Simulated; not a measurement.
**What strain does to TiOSe (Janus 1T monolayer)**

A free-standing Janus 1T monolayer of TiOSe, relaxed with r2SCAN. In-plane lattice: a = 3.225 Å, b = 3.225 Å, γ = 120.0°; thickness between the outer nuclei 2.46 Å. Ti has 3 O at 2.00 Å and 3 Se at 2.55 Å; O has 3 Ti at 2.00 Å; Se has 3 Ti at 2.55 Å.

The axes x, y and z are those of this cell:
```
CELL_PARAMETERS angstrom
3.22453 0.00000 0.00000
-1.61227 2.79253 0.00000
0.00000 0.00000 29.72460
ATOMIC_POSITIONS crystal
Ti 0.00000 0.00000 0.31408
O 0.33333 0.66667 0.33859
Se 0.66667 0.33333 0.25567
```
Two periodic directions, a and b.

Unstrained: The r2SCAN gap is indirect, 0.312 eV (Γ to Γ–K (0.70 of the way from Γ)), below the direct gap of 0.593 eV at Γ. The HSE06 gap is indirect, 0.824 eV (Γ to Γ–K (0.70 of the way from Γ)), below the direct gap of 0.966 eV at Γ. Meshes: r2SCAN 12×12×1, HSE06 6×6×1. Strains are changes of length per length. After each strain the atoms were relaxed again with r2SCAN within the symmetry that the strain leaves, so tilts or polar shifts that break it weren't tested; points keep the names that they have in the unstrained zone. Values at 0 K without nuclear motion; spin polarisation is off, and the phase may be a hypothetical one.

Changes of the least gap in eV (an overlap counts as a negative gap):
```tsv
strain	area change (%)	space group	r2SCAN	HSE06	energy rise, r2SCAN (meV/atom)
uniaxial +5.0 % along x	+5.0	–	–	+0.055	–
in-plane biaxial -2.0 %	-4.0	–	-0.154	-0.222	12.8
in-plane biaxial -2.5 %	-4.9	–	-0.194	-0.281	20.3
```

Uniaxial +5.0 % along x, other directions held. HSE06: the gap goes from 0.824 to 0.879 eV (+0.055 eV); it turns from indirect (Γ → Γ–K (0.70)) to direct (Γ).

In-plane biaxial -2.0 %. HSE06: the gap goes from 0.824 to 0.602 eV (-0.222 eV); the edges go from Γ → Γ–K (0.70) to Γ → Γ–K (0.69). Stress change with r2SCAN, compression positive: xx +3.57, yy +3.57 N/m.

In-plane biaxial -2.5 %. HSE06: the gap goes from 0.824 to 0.543 eV (-0.281 eV); the edges go from Γ → Γ–K (0.70) to Γ → Γ–K (0.69). Stress change with r2SCAN, compression positive: xx +4.54, yy +4.54 N/m.

Spin-orbit coupling is left out.

Where an edge lies off the special points, it is a point of the mesh or the k point where a search put PBE's edge or least direct gap, reused for the other functionals, whose own edges may lie a little apart.

The meshes of the hybrids are coarse, so their gaps aren't converged to the digits shown.

Wall time of the runs with 3 atoms in the input: r2SCAN single point (3 runs), 7.7 to 8.8 s each; HSE06 single point (4 runs), 70 s to 2.7 min each. They ran on 4 threads of Arm Neoverse V2. Launch command: `dft run input.yaml --threads 4 --pin off --max-ram 5529MiB --backend cpu --events-out ev --progress --plain --runs-dir out`. This isn't a like-for-like benchmark. The hosts were shared, and the program was a development build.
